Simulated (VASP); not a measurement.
# LiCl: kinetic-energy density

LiCl, Fm-3m (no. 225), 2 atoms in the cell. PBE; PAW potentials Cl, Li_sv (PBE set).

## Input

INCAR:
```
PREC = Accurate
ENCUT = 520
EDIFF = 1E-7
ISMEAR = 0
SIGMA = 0.02
LREAL = F
LASPH = T
ALGO = Normal
NELM = 100
ISIF = 2
LWAVE = F
LCHARG = T
LTAU = T
```

KPOINTS:
```
k-points
0
Gamma
  8 8 8
```

POSCAR:
```
LiCl
1.0
    0.0000000000      2.5647700000      2.5647700000
    2.5647700000      0.0000000000      2.5647700000
    2.5647700000      2.5647700000      0.0000000000
Cl Li
1 1
Direct
    0.5000000000      0.5000000000      0.5000000000
    0.0000000000      0.0000000000      0.0000000000
```

Commands:
```
cat potpaw_PBE.64/Cl/POTCAR potpaw_PBE.64/Li_sv/POTCAR > POTCAR
mpirun -np 1 vasp_std > vasp.out
```

## Result

- Kinetic energy of the pseudo orbitals (eV): 228.79

VASP 6.6.1 took 11 s on 1 core (Intel Xeon Platinum 8488C (Sapphire Rapids)), a shared host.
